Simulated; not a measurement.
Rb₂Te in the antifluorite structure, relaxed with r2SCAN. The symmetry is Fm-3m (No. 225, cubic); a = 8.552 Å in the conventional setting, 52.13 Å³ an atom. Around Te lie 8 Rb at 3.70 Å; around Rb lie 4 Te at 3.70 Å.

The axes x, y and z are those of this cell:
```xyz
3
Lattice="0.0000 4.2762 4.2762 4.2762 0.0000 4.2762 4.2762 4.2762 0.0000" Properties=species:S:1:pos:R:3 pbc="T T T"
Te    0.0000    0.0000    0.0000
Rb    2.1381    2.1381    2.1381
Rb    6.4143    6.4143    6.4143
```

Unstrained: The PBE gap is indirect, 1.915 eV (X to Γ), below the direct gap of 2.116 eV at Γ. r2SCAN gives an indirect gap of 2.292 eV, from X to Γ; the least direct gap is 2.489 eV at Γ. With HSE06 the valence top lies at X and the conduction bottom at Γ, 2.661 eV higher; the smallest vertical gap, at Γ, is 2.856 eV. Meshes: PBE 6×6×6, r2SCAN 6×6×6, HSE06 4×4×4. Strains are changes of length per length. After each strain the atoms were relaxed again with r2SCAN within the symmetry that the strain leaves, so tilts or polar shifts that break it weren't tested; points keep the names that they have in the unstrained zone. No spin polarisation and no zero-point or thermal motion.

(1) One strain changed the r2SCAN stress by xx -0.41, yy -0.41, zz -0.41, xy +0.18, xz +0.18, yz +0.18 GPa (compression positive) and the gap by -0.095 eV (PBE), -0.094 eV (r2SCAN), -0.105 eV (HSE06). Which kind of strain was it, and roughly how large?

(2) Apply epitaxial -1.65 % in the xy plane, free normal strain +1.32 %. How far does the gap move, against the unstrained cell?

(3) Estimate what uniaxial -1.14 % along [111], other directions held does to the gap.

Answers

(1) Epitaxial +3.06 % in the plane normal to [111], free normal strain -2.45 %. The pattern of the stress gives the kind; the size needs the stiffness, so it is an estimate.

(2) PBE: the gap goes from 1.915 to 1.925 eV (+0.010 eV). r2SCAN: the gap goes from 2.292 to 2.302 eV (+0.010 eV). HSE06: the gap goes from 2.661 to 2.674 eV (+0.013 eV). The r2SCAN energy rises by 2.0 meV an atom.

(3) PBE: the gap goes from 1.915 to 1.929 eV (+0.014 eV). r2SCAN: the gap goes from 2.292 to 2.305 eV (+0.013 eV). HSE06: the gap goes from 2.661 to 2.677 eV (+0.016 eV). The r2SCAN energy rises by 0.4 meV an atom.

No spin-orbit coupling is included; it can move band edges with weight on the heavy atoms by tenths of an eV.

The meshes of the hybrids are coarse, so their gaps aren't converged to the digits shown.

Wall time of the runs with 3 atoms in the input: PBE single point (4 runs), 1.4 to 1.7 s each; r2SCAN single point (4 runs), 3.5 to 3.9 s each; HSE06 single point (4 runs), 35 to 72 s each. They ran on 2 to 4 threads (processor not recorded). Launch command of the longest: `dft run input.yaml --threads 2 --pin off --max-ram 2211MiB --backend cpu --events-out ev --progress --plain --runs-dir out`. This isn't a like-for-like benchmark. The program was a development build.
